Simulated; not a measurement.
Computed with an electronic-structure code, DFT PBE, scalar-relativistic, plane waves, PAW. Settings: cutoff 420 eV, Γ-centred meshes spaced at most about 0.3 Å⁻¹, and about 0.25 Å⁻¹ or finer for metals (2π included), Gaussian smearing. No spin polarisation in the final relaxations.

Temperature and zero-point effects are left out. All come from trial cells, and lower structures may exist.

**Question.** Order these relaxed structures of ZnH4O3 by energy, lowest first, with the energy over the lowest of them.
1. Space group P-43m (No. 215), cubic, a = 4.020 Å. Zn is surrounded by 4 H at 1.69 Å and 6 O at 2.01 Å; H has 1 Zn at 1.69 Å and 3 O at 1.72 Å; O has 4 H at 1.72 Å and 2 Zn at 2.01 Å.
2. Space group P-43m (No. 215), cubic, a = 3.580 Å. Around Zn lie 4 H at 2.00 Å; around H lie 3 O at 1.46 Å, 3 H at 1.80 Å and 1 Zn at 2.00 Å; O is surrounded by 4 H at 1.46 Å.

**Answer.** 2 (0 meV/atom), 1 (340 meV/atom). Forms: 2 P-43m; 1 P-43m. Counting H or O atoms around Zn (for each partner element, those within 1.25 times its shortest distance or 1.15 times the sum of covalent radii, where it is the nearest in units of that sum or under 1.3): cell 2 has Zn 4; cell 1 has Zn 10.

With hydrogen, zero-point motion can shift such differences by 10 meV/atom or more. A magnetic state wasn't ruled out in cells without spin, among them P-43m at 5.7 Å³/atom. Cells relaxed within their symmetry can be saddle points. Some types were kept out of the candidates beforehand, so the set may lack a known form.

Run times: of two of the runs behind this (PBE cell relaxation; inputs of 8 atoms), the shorter took 40 s of wall time and the longer 44 s, on one thread of Arm Neoverse N1. Launch command: `dft run input.yaml --threads 1 --pin off --max-ram 2048MiB --backend cpu --events-out ev --progress --plain --runs-dir out`. The hosts were shared, so the times are rough. The program was a development build.
